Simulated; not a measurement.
The cell is an ordered 4-atom cell of InGaN2 on the zincblende lattice (P-4m2); cell and atoms were relaxed with r2SCAN. The symmetry is P-4m2 (No. 115, tetragonal); conventional cell a = 3.340 Å, c = 4.792 Å, 13.36 Å³ an atom. Ga has 4 N at 1.97 Å; N has 2 Ga at 1.97 Å and 2 In at 2.14 Å; In has 4 N at 2.14 Å.

```yaml
crystal:
  lattice:
    - [3.34001, 0.00000, 0.00000]
    - [0.00000, 3.34001, 0.00000]
    - [0.00000, 0.00000, 4.79178]
  atoms:
    - { symbol: Ga, position: [0.00000, 0.00000, 0.00000] }
    - { symbol: N, position: [0.00000, 0.50000, 0.21988] }
    - { symbol: In, position: [0.50000, 0.50000, 0.50000] }
    - { symbol: N, position: [0.50000, 0.00000, 0.78012] }
```

The questions ask for values computed with an electronic-structure code on this geometry. No magnetic order. The prototype was imposed, so other structures may be more stable.

Given (8×8×6 mesh): PBE gives a direct gap of 0.32 eV at Γ.

(1) How does the gap change from PBE to PBE+SOC (8×8×6)?

(2) How does the gap change from PBE to HSE06 (6×6×4)?

(3) What does PBE0 give for the gap (6×6×4 mesh)?

(4) How do the levels compare, in gap and in cost?

Results:

(1) With PBE+SOC the gap is 0.32 eV and direct, at Γ. The gap differs by 0.00 eV from PBE's.

(2) With HSE06 the gap is 1.37 eV and direct, at Γ. The gap differs by +1.05 eV from PBE's.

(3) PBE0 gives a direct gap of 2.01 eV at Γ. The gap differs by +1.69 eV from PBE's.

(4) r2SCAN covers 30 % of the step from PBE to HSE06, while HSE06 needs about 8 times r2SCAN's cost (on a coarser mesh). For gaps to 0.1 eV, spin-orbit coupling (up to 0.01 eV here) can be left out. All these functionals give a gap of the same kind, direct.

Only the levels marked +SOC include spin-orbit coupling.

The meshes of the hybrids are coarse, so their gaps aren't converged to the digits shown.

Cost: 7 timed runs behind this (inputs of 4 atoms) needed 5.8 to 88 s of wall time each (median 29 s), on 2 threads (processor not recorded). Of these: PBE band structure, 5.8 s; r2SCAN single point, 11 s; PBE relaxation, 29 s; r2SCAN relaxation, 33 s; HSE06 single point, 87 s; PBE0 single point, 88 s. Launch command: `dft run input.yaml --threads 2 --pin off --max-ram 2211MiB --backend cpu --events-out ev --progress --plain --runs-dir out`. Each time covers all that its run computed. The program was a development build.
